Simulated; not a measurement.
# Is this HfB2N4 structure a true minimum?

The cell was found from a structure generator's guess, not taken from experiment.

All numbers below come from an electronic-structure code, DFT PBE, scalar-relativistic, plane waves, PAW. Plane waves to 420 eV, a k mesh through Γ of 8×6×6 on the computed 7-atom cell and Gaussian smearing (0.02 eV); no spin polarisation.

The cell below (7 atoms, space group P1 (No. 1)) is relaxed within its symmetry.

```yaml
crystal:
  lattice:
    - [3.71964, 0.01934, 0.01899]
    - [1.71433, 4.13807, 0.00345]
    - [0.92479, 1.57191, 4.91900]
  atoms:
    - { symbol: Hf, position: [0.30728, 0.38849, 0.79515] }
    - { symbol: B, position: [0.50575, 0.07562, 0.40468] }
    - { symbol: B, position: [0.57158, 0.65925, 0.16235] }
    - { symbol: N, position: [0.67605, 0.60251, 0.88557] }
    - { symbol: N, position: [0.39476, 0.89165, 0.69119] }
    - { symbol: N, position: [0.54159, 0.38681, 0.39890] }
    - { symbol: N, position: [0.50300, 0.99567, 0.16215] }
```

For the test it was strained at random (σ = 1.5 % a component), the atoms were moved at random (σ = 0.05 Å), and all was relaxed again on a coarse 4×4×4 mesh (in the run’s order of axes) with 0.10 eV smearing, with no symmetry imposed.

Spin–orbit coupling, which can matter for Hf, is left out.

Q: Does it come back?

A: It returns, within 1 meV/atom of the unmoved cell on that mesh and with the same symmetry when read at 0.1 Å. So it is stable against the distortions that fit this cell and that this random move excites. Modes that don't fit the cell aren't tested.

Wall time of the runs with 7 atoms in the input, where recorded: PBE single point, 3 s; PBE cell relaxation (2 runs), 27 s to 2.2 min each. They ran on one thread of AMD EPYC 9R45 (Zen 5). Launch command: `dft run input.yaml --threads 1 --pin off --max-ram 2560MiB --backend cpu --events-out ev --progress --plain --runs-dir out`. This isn't a like-for-like benchmark. The hosts were shared, so the times are rough. The program was a development build.
